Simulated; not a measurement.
# Hg chain started as a dimerised line: period, moment and channels by functional

Wanted: the relaxed geometry and the open channels of the Hg chain started as a dimerised line, by several methods.

Method: DFT PBE, plane waves, PAW; relaxation of a chain's period, in the first sound run; inputs show where later runs differ.

This is a report of a sequence of runs, with most program output left out.

### Step 1. The structure

The cell holds 2 atoms: 2 Hg. Cell: a = 7.500 Å, b = 7.500 Å, c = 5.016 Å, α = 90.0°, β = 90.0°, γ = 90.0°. Vacuum lies along a and b. The structure's axis is c.

### Step 2. The relaxed wire, level PBE, cutoff 420 eV

Band widths follow the bond lengths, so the chain is relaxed first. The atoms and the third cell vector are free; the box across stays fixed as vacuum. Moments are seeded so that a magnetic state can form if it lies lower. A Fermi-Dirac smearing is set since the result may be a metal. The pressure printed is a third of the stress's trace over the whole box, vacuum included; only the stress along the axis is relaxed.

File input.yaml:

```yaml
crystal:
  lattice:
    - [7.5, 0.0, 0.0]
    - [0.0, 7.5, 0.0]
    - [0.0, 0.0, 5.016]
  atoms:
    - { symbol: Hg, position: [0.5, 0.5, 0.0], spin: 0.5 }
    - { symbol: Hg, position: [0.5, 0.5, 0.45], spin: 0.5 }
magnetization:
  spin_polarized: true
kpoints:
  mp_grid: { grid: [1, 1, 16] }
scf:
  occupations: { method: fermi_dirac, width: 0.05 }
hamiltonian:
  xc: pbe
relax:
  cell: { fix: [a, b, alpha, beta, gamma] }
  max_steps: 60
```

Command:

```
dft run input.yaml --threads 4 --pin off --max-ram 8192MiB --backend cpu --events-out ev --progress --plain --runs-dir out
```

Wall time 26 s (4 threads of Arm Neoverse V2, shared host); peak memory 0.67 GiB; 99 s of CPU time.

The steps of the relaxation:

```
step  energy less that of the first step (eV)  largest force component (eV/Å)  pressure (GPa)  volume (Å³)
   1                                   0.0000                          8.2344            3.86       282.15
   2                                  -1.2460                          2.6076            1.49       296.09
   3                                  -1.5035                          0.8931            0.96       301.00
   4                                  -1.7680                          0.3416            0.73       315.11
   5                                  -1.9209                          0.1266            0.32       328.78
   6                                  -1.9779                          0.0370           -0.04       342.23
   7                                  -1.9790                          0.0010           -0.10       344.51
  8*                                  -2.0359                          0.0011            0.18       344.51
   9                                  -2.0647                          0.0000            0.11       352.09
  10                                  -2.0966                          0.0019            0.03       365.85
  11                                  -2.1101                          0.0008           -0.02       378.18
  12                                  -2.1128                          0.0004           -0.05       384.69
  13                                  -2.1131                          0.0002           -0.06       388.30
 14*                                  -2.1164                          0.0002           -0.04       388.30
```

Relaxation steps marked * repeat the geometry before them on a plane-wave basis chosen anew for their cell, so energy and pressure can jump there.

The run keeps the 16 symmetry operations that it works with, so distortions that break them were not tested.

| cell as run | before | after | change |
| --- | --- | --- | --- |
| c (Å) | 5.016 | 6.903 | +37.6 % |

The atoms that moved most (Å, along periodic axes as changes of fractional coordinates times the final cell, across vacuum about the mean position):

| atom | dx | dy | dz | length |
| --- | --- | --- | --- | --- |
| Hg1 | 0.000 | 0.000 | -0.173 | 0.173 |
| Hg2 | 0.000 | 0.000 | 0.173 | 0.173 |

The relaxed structure:

```
Hg
1.0
     7.50000    0.00000    0.00000
     0.00000    7.50000    0.00000
     0.00000    0.00000    6.90305
Hg
2
Direct
  0.50000 0.50000 0.97498
  0.50000 0.50000 0.47502
```

This step gave:

- cell length along the wire: 6.903 Å

The cell's length comes to 6.903 Å with no moment. The two atoms stand evenly on a line, so the true period is half of it. That is +38 % against the start, more than a small adjustment.

The cell grew by 37.6 % in its periodic edges. From the first step to the last the energy fell by 2.116 eV, across changes of basis, and the largest move was 0.17 Å (Hg1 and 1 other atom alike).

### Step 3. The wire at its relaxed period, level PBE, cutoff 420 eV

This step: DFT PBE, plane waves, PAW; channels and complex bands of a perfect chain.

At the relaxed period the Bloch states of the perfect chain are found at each energy: those that move forward count the open channels, and those that decay describe how a disturbance dies away inside the wire itself. An energy step of 0.035 eV is under the 0.039 eV that the program asks for its thermal average at 300 K.

File input.yaml:

```yaml
crystal:
  lattice:
    - [7.5, 0.0, 0.0]
    - [0.0, 7.5, 0.0]
    - [0.0, 0.0, 6.9030508877]
  atoms:
    - { symbol: Hg, position: [0.5, 0.5, 0.974977189] }
    - { symbol: Hg, position: [0.5, 0.5, 0.475022811] }
kpoints:
  mp_grid: { grid: [1, 1, 12] }
  band_path: { path: ["Γ", Z], npoints: 60 }
scf:
  occupations: { method: fermi_dirac, width: 0.05 }
hamiltonian:
  xc: pbe
output:
  transmission:
    e_range: [-2, 2]
    de: 0.035
    kmesh: [1, 1]
    reduced_basis: true
    leads: [[0, 0]]
  dos: { projected: true, e_range: [-6, 4] }
  write_potential: true
  write_density: true
  volumetric_format: npy
  elf: true
```

Run time: 32 s. Hardware: 4 threads; peak memory 0.64 GiB.

Numbers from this step:

```
channels at the energy nearest the Fermi level, one spin        : 0
conductance of the lead as this run defines it                  : 2.52e-25 G₀
slowest decay in the lead at the energy nearest the Fermi level : 0.1671 Å⁻¹
band gap                                                        : 2.965 eV
```

The open channels of the lead, one spin by energy, zero at the Fermi level:

energy (eV), open channels of the lead, one spin and a bar:
```
   -2.000       1.00 ##############################
   -1.790       1.00 ##############################
   -1.615       1.00 ##############################
   -1.405       0.00 
   -1.195       0.00 
   -0.985       0.00 
   -0.810       0.00 
   -0.600       0.00 
   -0.390       0.00 
   -0.215       0.00 
   -0.005       0.00 
    0.205       0.00 
    0.415       0.00 
    0.590       0.00 
    0.800       0.00 
    1.010       0.00 
    1.185       0.00 
    1.395       0.00 
    1.605       1.00 ##############################
    1.815       1.00 ##############################
```

The slowest values at each energy, most degenerate partners merged, listed up to 1.5 1/Å. Im kz of the slowest decaying states against energy, zero at the Fermi level:

```csv
energy (eV),decay 1 (Å⁻¹),decay 2 (Å⁻¹),decay 3 (Å⁻¹),decay 4 (Å⁻¹)
-2.000,0.794,1.16,1.23,1.37
-1.790,0.786,1.18,1.21,1.35
-1.615,0.778,1.18,1.19,1.33
-1.405,0.06,0.766,1.16,1.19
-1.195,0.108,0.754,1.13,1.20
-0.985,0.134,0.739,1.11,1.21
-0.810,0.148,0.726,1.08,1.22
-0.600,0.159,0.708,1.06,1.22
-0.390,0.165,0.688,1.03,1.20
-0.215,0.167,0.671,1.00,1.18
-0.005,0.167,0.648,0.972,1.15
0.205,0.163,0.622,0.941,1.13
0.415,0.157,0.595,0.909,1.10
0.590,0.148,0.570,0.881,1.08
0.800,0.134,0.537,0.847,1.05
1.010,0.116,0.500,0.812,1.02
1.185,0.0940,0.466,0.781,0.997
1.395,0.0519,0.421,0.742,0.967
1.605,0.367,0.702,0.937,1.10
1.815,0.303,0.659,0.905,1.08
```

Electronic bands along the path, in eV, zero at the Fermi level:

| point | band 17 | band 18 | band 19 | band 20 | band 21 | band 22 | band 23 | band 24 |
| --- | --- | --- | --- | --- | --- | --- | --- | --- |
| Γ | -5.85 | -5.71 | -3.87 | -1.49 | 1.48 | 2.24 | 2.24 | 3.39 |
| halfway | -5.90 | -5.81 | -3.71 | -2.23 | 2.47 | 2.47 | 2.71 | 3.58 |
| Z | -6.01 | -6.01 | -3.17 | -3.17 | 3.12 | 3.12 | 3.12 | 3.12 |

ELF in the ca plane at fractional y = 0.500, with atoms of Hg within 0.2 Å of it. It is the smooth field of the valence electrons, not physical close to the nuclei.

Ten even steps from '0' (0.00) to '9' (0.73), each cell a mean:
```
0000000001000000001
1000000011000000001
1100000111100000011
2210000223210000123
3320001334321001234
4431013444432002344
4442014444443113444
5542124555544113455
7643134677654224567
8653135689764224579
7653134678754224578
6543124566654114566
5442124455543113445
4431013444442002444
4320002344431001344
3210001233320000233
2100000122210000112
1000000011100000011
0000000001000000001
0000000001000000001
```
Columns run along c (6.9 Å), rows up along a (7.5 Å). Atoms in or near the plane, at fractional coordinates: Hg at (0.97, 0.50), Hg at (0.48, 0.50).

Electrostatic potential energy in the ca plane at fractional y = 0.500, with atoms of Hg within 0.2 Å of it. With pseudopotentials it is smooth inside the atoms' cores, unlike the true potential.

Ten even steps from '_' (-46 eV) to '@' (2 eV), each cell a mean:
```
@@@@@@@@@@@@@@@@@@@@@@@@@@@@@@@@@@@@@@
@@@@@@@@@@@@@@@@@@@@@@@@@@@@@@@@@@@@@@
@@@@@@@@@@@@@@@@@@@@@@@@@@@@@@@@@@@@@@
@@@@@@@@@@@@@@@@@@@@@@@@@@@@@@@@@@@@@@
@@@@@@@@@@@@@@@@@@@@@@@@@@@@@@@@@@@@@@
@@@@@@@@@@@@@@@@@@@@@@@@@@@@@@@@@@@@@@
%%@@@@@@@@@@@@@@%%%%%%@@@@@@@@@@@@%%%%
==##%%@@@@@@@@##==--++%%@@@@@@@@%%++--
__::##@@@@@@##--______++%%@@@@%%++..__
____**@@@@@@**..______--%%@@@@%%--____
__..**@@@@@@##..______--%%@@@@%%==____
..++%%@@@@@@%%++....--**@@@@@@@@##--..
##%%@@@@@@@@@@%%##**##@@@@@@@@@@@@%%**
@@@@@@@@@@@@@@@@@@@@@@@@@@@@@@@@@@@@@@
@@@@@@@@@@@@@@@@@@@@@@@@@@@@@@@@@@@@@@
@@@@@@@@@@@@@@@@@@@@@@@@@@@@@@@@@@@@@@
@@@@@@@@@@@@@@@@@@@@@@@@@@@@@@@@@@@@@@
@@@@@@@@@@@@@@@@@@@@@@@@@@@@@@@@@@@@@@
@@@@@@@@@@@@@@@@@@@@@@@@@@@@@@@@@@@@@@
@@@@@@@@@@@@@@@@@@@@@@@@@@@@@@@@@@@@@@
```
Columns run along c (6.9 Å; values clipped at the 3rd and 97th percentile), rows up along a (7.5 Å). Atoms in or near the plane, at fractional coordinates: Hg at (0.97, 0.50), Hg at (0.48, 0.50).

Valence density in the ca plane at fractional y = 0.500, with atoms of Hg within 0.2 Å of it. It is the smooth field of the valence electrons, not physical close to the nuclei.

Ten steps, logarithmic in the rise over the least value, from '_' (0 e/Å³) to '@' (15 e/Å³), each cell a mean:
```
______________________________________
______________________________________
______________________________________
______________________________________
______________________________________
______________________________________
::..__________..::::::..________..::::
++--::..____..--++++==::..____..::==++
%%**--..__..--**%%%%##==::....::==##%%
@@##==......--##@@@@%%**::....::++%%@@
@@##==......--##@@@@%%++::....::++%%@@
##++::..__..::==**##**--..____..--**##
--::..______..::------....______..----
....____________......____________....
______________________________________
______________________________________
______________________________________
______________________________________
______________________________________
______________________________________
```
Columns run along c (6.9 Å), rows up along a (7.5 Å). Atoms in or near the plane, at fractional coordinates: Hg at (0.97, 0.50), Hg at (0.48, 0.50).

By hand: a barrier of this wire, of length L, would pass T ∝ exp(−2κL) at this energy; with κ = 0.167 Å⁻¹ one decade takes ln 10 / (2κ) = 6.89 Å.

At the computed energy nearest the Fermi level there are 0 channels a spin, and the thermal average gives 2.5e-25 G₀; the gap is 2.96 eV.

### Step 4. Relaxing the period

This step: DFT LDA, plane waves, PAW; relaxation of a chain's period.

The relaxation is repeated under another functional. LDA has no gradient terms and tends to overbind, so it marks the short end of the likely bond lengths.

File input.yaml:

```yaml
crystal:
  lattice:
    - [7.5, 0.0, 0.0]
    - [0.0, 7.5, 0.0]
    - [0.0, 0.0, 5.016]
  atoms:
    - { symbol: Hg, position: [0.5, 0.5, 0.0], spin: 0.5 }
    - { symbol: Hg, position: [0.5, 0.5, 0.45], spin: 0.5 }
magnetization:
  spin_polarized: true
kpoints:
  mp_grid: { grid: [1, 1, 16] }
scf:
  occupations: { method: fermi_dirac, width: 0.05 }
hamiltonian:
  xc: lda
relax:
  cell: { fix: [a, b, alpha, beta, gamma] }
  max_steps: 60
```

Wall time 16 s (4 threads); peak memory 0.55 GiB; 57 s of CPU time.

The steps of the relaxation:

```
step  energy less that of the first step (eV)  largest force component (eV/Å)  pressure (GPa)  volume (Å³)
   1                                   0.0000                          7.7311            3.19       282.15
   2                                  -0.9939                          2.5258            1.07       293.69
   3                                  -1.2028                          0.7057            0.56       297.70
   4                                  -1.3431                          0.0770            0.35       311.81
   5                                  -1.4002                          0.0196           -0.01       325.73
   6                                  -1.4013                          0.0185           -0.06       327.76
   7                                  -1.4013                          0.0009           -0.07       328.22
  8*                                  -1.4141                          0.0009            0.02       328.22
   9                                  -1.4172                          0.0005           -0.03       331.79
  10                                  -1.4177                          0.0006           -0.05       333.82
 11*                                  -1.4179                          0.0006           -0.05       333.82
```

Relaxation steps marked * repeat the geometry before them on a plane-wave basis chosen anew for their cell, so energy and pressure can jump there.

The run keeps the 16 symmetry operations that it works with, so distortions that break them were not tested.

```
cell as run  before  after   change
      c (Å)   5.016  5.935  +18.3 %
```

The atoms that moved most (Å, along periodic axes as changes of fractional coordinates times the final cell, across vacuum about the mean position):

| atom | dx | dy | dz | length |
| --- | --- | --- | --- | --- |
| Hg1 | 0.000 | 0.000 | -0.148 | 0.148 |
| Hg2 | 0.000 | 0.000 | 0.148 | 0.148 |

Final coordinates:

```xyz
2
Lattice="7.5000 0.0000 0.0000 0.0000 7.5000 0.0000 0.0000 0.0000 5.9346" Properties=species:S:1:pos:R:3
Hg    3.7500    3.7500   -0.1483
Hg    3.7500    3.7500    2.8188
```

The cell's length comes to 5.935 Å, -14.0 % against the first run, with no moment. The two atoms stand evenly on a line, so the true period is half of it. That is +18 % against the start, more than a small adjustment.

The cell grew by 18.3 % in its periodic edges. From the first step to the last the energy fell by 1.418 eV, across changes of basis, and the largest move was 0.15 Å (Hg1 and 1 other atom alike).

### Step 5. Bands of the perfect wire, level LDA, cutoff 420 eV

This step: DFT LDA, plane waves, PAW; channels and complex bands of a perfect chain.

The channels are counted again under LDA, at the period that it gave.

File input.yaml:

```yaml
crystal:
  lattice:
    - [7.5, 0.0, 0.0]
    - [0.0, 7.5, 0.0]
    - [0.0, 0.0, 5.9345542413]
  atoms:
    - { symbol: Hg, position: [0.5, 0.5, 0.975016257] }
    - { symbol: Hg, position: [0.5, 0.5, 0.474983743] }
kpoints:
  mp_grid: { grid: [1, 1, 14] }
  band_path: { path: ["Γ", Z], npoints: 60 }
scf:
  occupations: { method: fermi_dirac, width: 0.05 }
hamiltonian:
  xc: lda
output:
  transmission:
    e_range: [-2, 2]
    de: 0.035
    kmesh: [1, 1]
    reduced_basis: true
    leads: [[0, 0]]
  dos: { projected: true, e_range: [-6, 4] }
```

It took 28 s on 4 threads; peak memory 0.61 GiB; 1.7 min of CPU time.

Table of open channels of the lead, one spin by energy, zero at the Fermi level:

```csv
energy (eV),"open channels of the lead, one spin"
-2.000,1
-1.895,1
-1.790,1
-1.685,1
-1.615,1
-1.510,1
-1.405,1
-1.300,1
-1.195,1
-1.090,1
-0.985,1
-0.915,1
-0.810,1
-0.705,1
-0.600,0
-0.495,0
-0.390,0
-0.285,0
-0.215,0
-0.110,0
-0.005,0
0.100,0
0.205,0
0.310,0
0.415,0
0.485,0
0.590,0
0.695,1
0.800,1
0.905,1
1.010,1
1.115,1
1.185,1
1.290,3
1.395,3
1.500,3
1.605,3
1.710,3
1.815,3
1.885,3
```

At the computed energy nearest the Fermi level there are 0 channels a spin, and the thermal average gives 1.3e-11 G₀; the gap is 1.33 eV.

### Step 6. Relaxing the period, cutoff 500 eV

This step: DFT r2SCAN, plane waves, PAW; relaxation of a chain's period.

The relaxation is repeated under another functional. r2SCAN also reads the kinetic-energy density; it often gives larger moments and wider gaps than PBE, at a higher cost. Against the first PBE run of this kind, the cutoff is 500 eV against 420.

File input.yaml:

```yaml
crystal:
  lattice:
    - [7.5, 0.0, 0.0]
    - [0.0, 7.5, 0.0]
    - [0.0, 0.0, 5.016]
  atoms:
    - { symbol: Hg, position: [0.5, 0.5, 0.0], spin: 0.5 }
    - { symbol: Hg, position: [0.5, 0.5, 0.45], spin: 0.5 }
magnetization:
  spin_polarized: true
kpoints:
  mp_grid: { grid: [1, 1, 16] }
scf:
  occupations: { method: fermi_dirac, width: 0.05 }
hamiltonian:
  xc: r2scan
relax:
  cell: { fix: [a, b, alpha, beta, gamma] }
  max_steps: 60
```

Run time: 90 s. Hardware: 4 threads; peak memory 1.4 GiB.

The steps of the relaxation:

```csv
step,energy less that of the first step (eV),largest force component (eV/Å),pressure (GPa),volume (Å³)
1,0.0000,8.1832,3.71,282.15
2,-1.1828,2.6088,1.32,295.97
3,-1.5700,0.5875,0.82,309.39
4,-1.7521,0.0569,0.42,323.15
5,-1.8438,0.0237,0.19,337.26
6,-1.8866,0.0238,0.04,351.37
7,-1.8947,0.0000,-0.06,361.42
8*,-1.9117,0.0001,0.00,361.42
9,-1.9152,0.0000,-0.03,366.37
10,-1.9168,0.0000,-0.05,372.58
11,-1.9168,0.0000,-0.05,374.04
12*,-1.9176,0.0000,-0.05,374.04
```

Relaxation steps marked * repeat the geometry before them on a plane-wave basis chosen anew for their cell, so energy and pressure can jump there.

The run keeps the 16 symmetry operations that it works with, so distortions that break them were not tested.

```csv
cell as run,before,after,change
c (Å),5.016,6.650,+32.6 %
```

The atoms that moved most (Å, along periodic axes as changes of fractional coordinates times the final cell, across vacuum about the mean position):

```csv
atom,dx,dy,dz,length
Hg1,0.000,0.000,-0.166,0.166
Hg2,0.000,0.000,0.166,0.166
```

Final coordinates:

```
Hg
1.0
     7.50000    0.00000    0.00000
     0.00000    7.50000    0.00000
     0.00000    0.00000    6.64953
Hg
2
Direct
  0.50000 0.50000 0.97500
  0.50000 0.50000 0.47500
```

The cell's length comes to 6.650 Å, -3.7 % against the first run, with no moment. The two atoms stand evenly on a line, so the true period is half of it. That is +33 % against the start, more than a small adjustment.

The cell grew by 32.6 % in its periodic edges. First to last step the energy falls by 1.918 eV, across changes of basis; the largest move, 0.17 Å, is that of Hg1 and 1 other atom alike.

### Step 7. Bands of the perfect wire, level r2SCAN, cutoff 500 eV

This step: DFT r2SCAN, plane waves, PAW; channels and complex bands of a perfect chain.

The channels are counted again under r2SCAN, at the period that it gave. Its window is narrower, to save time.

File input.yaml:

```yaml
crystal:
  lattice:
    - [7.5, 0.0, 0.0]
    - [0.0, 7.5, 0.0]
    - [0.0, 0.0, 6.6495328398]
  atoms:
    - { symbol: Hg, position: [0.5, 0.5, 0.974999779] }
    - { symbol: Hg, position: [0.5, 0.5, 0.475000221] }
kpoints:
  mp_grid: { grid: [1, 1, 13] }
  band_path: { path: ["Γ", Z], npoints: 60 }
scf:
  occupations: { method: fermi_dirac, width: 0.05 }
hamiltonian:
  xc: r2scan
output:
  transmission:
    e_range: [-0.7, 0.7]
    de: 0.035
    kmesh: [1, 1]
    reduced_basis: true
    leads: [[0, 0]]
  dos: { projected: true, e_range: [-6, 4] }
```

Elapsed: 58 s, on 4 threads; peak memory 1.3 GiB.

At the computed energy nearest the Fermi level there are 0 channels a spin; the gap is 2.99 eV.

(Continued in part 2 of 2.)

[Logs are printed without paths, hosts, clocks, repeated set-up lines and the standing remarks that a program may print on its own settings, such as how far it seeks lower states.]

[Hosts, paths, dates, database ids (printed as entryN), source tags and the programs' standing remarks are cut or masked in the printed files.]
